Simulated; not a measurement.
**SbPbBrO$_{2}$: reading a single point**

```xyz
10
Lattice="5.6730 0.0000 0.0000 2.8365 -6.1990 0.0000 0.0000 0.0000 -5.5160" Properties=species:S:1:pos:R:3 pbc="T T T"
Pb    2.8365   -1.4729   -4.1370
Pb    5.6730   -4.7261   -1.3790
Sb    2.8365   -5.2133   -4.1370
Sb    5.6730   -0.9856   -1.3790
O     1.2384    0.0000    0.0000
O     4.4346    0.0000   -2.7580
O     4.4346    0.0000    0.0000
O     1.2384    0.0000   -2.7580
Br    5.6730   -3.1516   -4.1370
Br    2.8365   -3.0474   -1.3790
```

The numbers come from plane-wave PAW DFT: PBE, no spin polarisation, 420 eV, 5×5×5 Γ-centred k points, cold occupations (width 0.0939 eV). Nothing was relaxed.

(1) What do density and ELF say about some of the short contacts?

(2) What does the stress say?

(3) Metal or insulator? Give the gap.

(4) Which atom feels the largest force, and which way?

(5) Which orbitals make up the band edges?

Origin: a known structure type with other elements, at an estimated volume, so it need not be a known compound. Caveats: no spin-orbit coupling, which can shift this gap by tenths of an eV.

Results:

(1) Sb–O at 2.10 Å: least valence density 0.65 e/Å³ and ELF 0.29 there. O–O at 2.48 Å: least valence density 0.24 e/Å³ and ELF 0.08 there, a closed-shell (ionic or weak) contact. Pb–O at 2.57 Å: least valence density 0.26 e/Å³ and ELF 0.15 there, a closed-shell (ionic or weak) contact. Both are smooth PAW fields, read partly inside the augmentation spheres.

(2) The pressure is 3.9 GPa (compression positive), so with the atoms held at these fractions the cell would first expand; the forces are large, so a full relaxation may end otherwise. The principal stresses 2.9, 3.5, 5.2 GPa differ, so its shape would change too.

(3) The gap is 1.75 eV, direct at the points sampled.

(4) The largest is on O5 (and as large on other atoms): 0.85 eV/Å, components (0.85, 0.00, 0.00). It makes 126° with the line to a nearest neighbour, Sb3 at 2.10 Å.

(5) Within 0.7 eV of the edges, the states project mainly on O p (38 %), Br p (23 %) and Sb s (17 %) below the gap and on Pb p (48 %) and Sb p (21 %) above it.

Time and hardware: the run behind this (10 atoms in its input) took 92 s on one thread (processor not recorded). The program was a development build.
